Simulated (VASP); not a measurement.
Crystal: PrS.

```
Pr S
1.0
     3.78177    0.00000    0.00000
    -1.89088    3.27511    0.00000
     0.00000    0.00000    3.69082
Pr S
1 1
Direct
  0.00000 0.00000 0.00000
  0.66667 0.33333 0.50000
```

The cell comes from a database or a generator and needn't be the stable form of this composition.

```yaml
Program: VASP 6.6.1
Task: relaxation of cell and atoms
Functional: PBE
Potentials_or_basis: VASP PAW PBE potentials, release 64 (Pr, S)
Cutoff: 600 eV
k_mesh: 6 × 6 × 5
Occupations: fermi-dirac, width 0.05 eV
Spin: collinear spin, ferromagnetic start
Starting_moments: "[2.0, 0.0] μB"
```

At the start: pressure 5.9 GPa; volume 22.86 Å³/atom.

**Question.** Where does the relaxation end?

**Answer.** Over 14 steps the energy falls by 32.9 meV/atom and the volume is 24.85 Å³/atom (+8.7 %); space group P-6m2 (No. 187, to 0.05 Å); moment 2.85 μB per cell.

The path:
```csv
step,energy change (eV),largest force (eV/Å),pressure (GPa),volume (Å³)
1,0.0000,0.0000,5.87,45.71
2,-0.0497,0.0000,-2.16,51.48
3,-0.0638,0.0000,0.03,49.48
4,-0.0638,0.0000,0.06,49.55
5,-0.0600,0.0000,-1.25,50.51
6,-0.0638,0.0000,-0.30,49.63
7,-0.0654,0.0000,0.33,49.32
8,-0.0654,0.0000,0.26,49.31
9,-0.0658,0.0000,0.05,49.54
10,-0.0658,0.0000,0.06,49.57
11,-0.0658,0.0000,0.05,49.63
12,-0.0657,0.0000,-0.23,49.75
13,-0.0658,0.0000,0.07,49.64
14,-0.0658,0.0000,-0.02,49.70
```

Final structure:
```xyz
2
Lattice="3.9100 0.0000 0.0000 -1.9550 3.3861 0.0000 0.0000 0.0000 3.7536" Properties=species:S:1:pos:R:3 pbc="T T T"
Pr    0.0000    0.0000    3.7536
S     1.9550    1.1287    1.8768
```

Caveat: the magnetic or orbital state may not be the lowest; without U or exact exchange the f levels are misplaced, which can close gaps and shift moments and volumes.

Cost: the PBE cell relaxation behind this (2 atoms in its input) took 4.1 min (wall time) on one MPI rank of Intel Xeon 6975P-C (Granite Rapids). Command: `mpirun -np 1 vasp_std > vasp.out`. The host was shared with other jobs.
